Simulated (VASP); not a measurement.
# H₂Te: screened Coulomb integrals of an active space by constrained RPA: how much room the molecule needs

H₂Te, molecule in box, 3 atoms in the cell. PBE, constrained RPA for the effective Coulomb interaction; PAW potentials Te_GW, H_GW (PBE set).

| Room added around the molecule (Å) | Empty bands asked for | Screened Coulomb integral, mean over all pairs of target states (eV) | Bare Coulomb integral, mean over all pairs (eV) | Screened exchange between different states, mean (eV) | Bare exchange between different states, mean (eV) | Time (s) |
|---|---|---|---|---|---|---|
| 7 | 176 | 6.80 | 8.26 | 0.21 | 0.28 | 16 |
| 9 | 335 | 6.92 | 8.14 | 0.21 | 0.28 | 52 |
| 11 | 570 | 6.94 | 8.09 | 0.21 | 0.28 | 196 |

## Input of the first row

INCAR.step1:
```
ALGO = Normal
EDIFF = 1E-7
ENCUT = 420
GGA = PE
ISMEAR = -1
LASPH = True
LCHARG = False
LWAVE = True
NELM = 150
PREC = Accurate
SIGMA = 0.02
```

INCAR.step2, as INCAR.step1 but for:
```
- NELM = 150
+ LOPTICS = True
+ NBANDS = 180
+ NELM = 40
+ NELMIN = 12
```

INCAR.step3:
```
ALGO = CRPA
ENCUT = 420
ENCUTGW = 80
GGA = PE
ISMEAR = -1
LASPH = True
LCHARG = False
LOCALIZED_BASIS = BLOCH
LWAVE = False
NBANDS = 184
NCRPA_BANDS = 4 5
NTARGET_STATES = 4 5
PREC = Accurate
PRECFOCK = Fast
SIGMA = 0.02
```

KPOINTS:
```
k-points
0
Gamma
  1 1 1
```

POSCAR:
```
TeH2
1.0
    8.4200000000      0.0000000000      0.0000000000
    0.0000000000      8.9200000000      0.0000000000
    0.0000000000      0.0000000000      7.8000000000
Te H
1 2
Direct
    0.5843586700      0.4256109800      0.5506538500
    0.5454869300      0.6075840800      0.5515641000
    0.4156413300      0.3924159200      0.4484359000
```

Commands (each step's output is kept before the next begins):
```
cat potpaw_PBE.64/Te_GW/POTCAR potpaw_PBE.64/H_GW/POTCAR > POTCAR
cp INCAR.step1 INCAR
mpirun -np 8 vasp_std > vasp.out
cp INCAR.step2 INCAR
mpirun -np 8 vasp_std > vasp.out
cp INCAR.step3 INCAR
mpirun -np 8 vasp_std > vasp.out
```

VASP 6.6.1 took 16 s on 8 cores (Intel Xeon Platinum 8559C (Emerald Rapids)), a shared host.
